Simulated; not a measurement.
The calculation used an electronic-structure code, DFT PBE, scalar-relativistic, plane waves, PAW. Settings: cutoff 420 eV, Γ-centred meshes spaced at most about 0.3 Å⁻¹, and about 0.25 Å⁻¹ or finer for metals (2π included), Gaussian smearing. No spin polarisation.

Temperature and zero-point effects are left out.

**Question.** Which of these relaxed structures of BeCd2S2 is the lowest in energy?
A.

```
Be Cd S
1.0
     3.53382    0.00000    0.00000
    -1.76691    3.06038    0.00000
     0.00000    0.00000   12.05982
Be Cd S
1 2 2
Direct
  0.66667 0.33333 0.00000
  0.00000 0.00000 0.64657
  0.00000 0.00000 0.35343
  0.66667 0.33333 0.50000
  0.33333 0.66667 0.00000
```

B.

```
Be Cd S
1.0
     4.66800    0.00000    0.00000
     0.00000    4.66800    0.00000
     0.00000    0.00000    5.43271
Be Cd S
1 2 2
Direct
  0.50000 0.50000 0.99370
  0.50000 0.00000 0.66583
  0.00000 0.50000 0.66583
  0.00000 0.00000 0.87969
  0.50000 0.50000 0.35565
```

C.

```
Be Cd S
1.0
     3.38464    0.00000    0.00000
     0.00000    3.38464    0.00000
     0.00000    0.00000    8.41932
Be Cd S
1 2 2
Direct
  0.00000 0.00000 0.00000
  0.50000 0.50000 0.17737
  0.50000 0.50000 0.82263
  0.00000 0.50000 0.50000
  0.50000 0.00000 0.50000
```

D.

```
Be Cd S
1.0
     3.54107    0.00000    0.00000
    -1.77053    3.06666    0.00000
     0.00000    0.00000   24.03877
Be Cd S
2 4 4
Direct
  0.00000 0.00000 0.25000
  0.00000 0.00000 0.75000
  0.33333 0.66667 0.57282
  0.66667 0.33333 0.07282
  0.33333 0.66667 0.92718
  0.66667 0.33333 0.42718
  0.00000 0.00000 0.00000
  0.00000 0.00000 0.50000
  0.33333 0.66667 0.25000
  0.66667 0.33333 0.75000
```

**Answer.** D. The next of these, A, lies 16 meV/atom higher. Forms: D P6_3/mmc; A P-6m2; B P4mm; C P4/mmm. Counting S atoms around Be and Cd (those within 1.25 times the shortest such distance or 1.15 times the sum of covalent radii; a plus sign parts nearer from farther groups; the shortest distance is added where it exceeds 1.18 times the sum of covalent radii): D has Be 3, Cd 3; A has Be 3, Cd 3; B has Be 1, Cd 2+2; C has Be 8+16 from 4.5 Å, Cd 4 from 3.2 Å. C holds S–S nets (shortest 2.39 Å) (bonds between like non-metal atoms; other contacts aren't counted). All come from invented guesses.

For metals, differences of a few meV/atom aren't resolved. No dispersion correction is applied, so the spacing and binding between layers, chains or molecules are poorly described (P6_3/mmc, P-6m2), and this can change margins and order among such cells. Cells relaxed within their symmetry can be saddle points. Some structure types and database cells were kept out of the candidates from the start, so a known form may be missing.
